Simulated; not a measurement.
Two states of CrPtS2

```
CELL_PARAMETERS angstrom
3.39894 5.88714 0.00000
-1.69947 2.94357 0.00000
0.00000 -1.96238 6.63481
ATOMIC_POSITIONS crystal
Pt 0.07800 0.15600 0.46800
Pt 0.57800 0.15600 0.46800
Cr 0.00000 0.00000 0.00000
Cr 0.50000 0.00000 0.00000
S 0.13565 0.27130 0.81390
S 0.63565 0.27130 0.81390
S 0.36705 0.73410 0.20230
S 0.86705 0.73410 0.20230
```

Method: r2SCAN, with U = 4.94 eV and J = 0.86 eV on Cr d (all-electron-ortho-atomic projectors); PAW, plane waves to 500 eV, 3×6×6 Γ-centred mesh, tetrahedron occupations, atoms fixed.

State A: Pt1 down, Pt2 down, Cr3 up, Cr4 up (collinear spin). State B: Pt1 down, Pt2 down, Cr3 up, Cr4 down (collinear spin).

Problem. Which state is lower, and how do they differ?

Solution. State A is lower by 17.0 meV an atom at zero smearing.

```
state  free energy (meV/atom)  largest moment in a small sphere (μB)  net moment (μB/cell)  gap on mesh (eV)  pressure (GPa)  largest force (eV/Å)
    A                     0.0                                   2.73                  4.00             metal             5.3                  1.46
    B                    17.0                                   2.69                  1.96             metal             5.6                  1.60
```

Origin: a known structure type with other elements, at an estimated volume, so it need not be a known compound. Caveats: empty levels are not fully converged; another magnetic order, which this cell may not hold, can open a gap; the k mesh is coarse if the cell is a metal; forces and stress under tetrahedra may miss the slope of the energy; atoms or cell far from equilibrium.

Cost: of two timed runs behind this (inputs of 8 atoms), the shorter needed 3.7 min of wall time and the longer 4.8 min, on one thread of Intel Xeon Platinum 8488C (Sapphire Rapids). Launch command: `dft run input.yaml --threads 1 --pin off --max-ram 2560MiB --backend cpu --events-out ev --progress --plain --runs-dir out`. The hosts were shared, and the program was a development build.
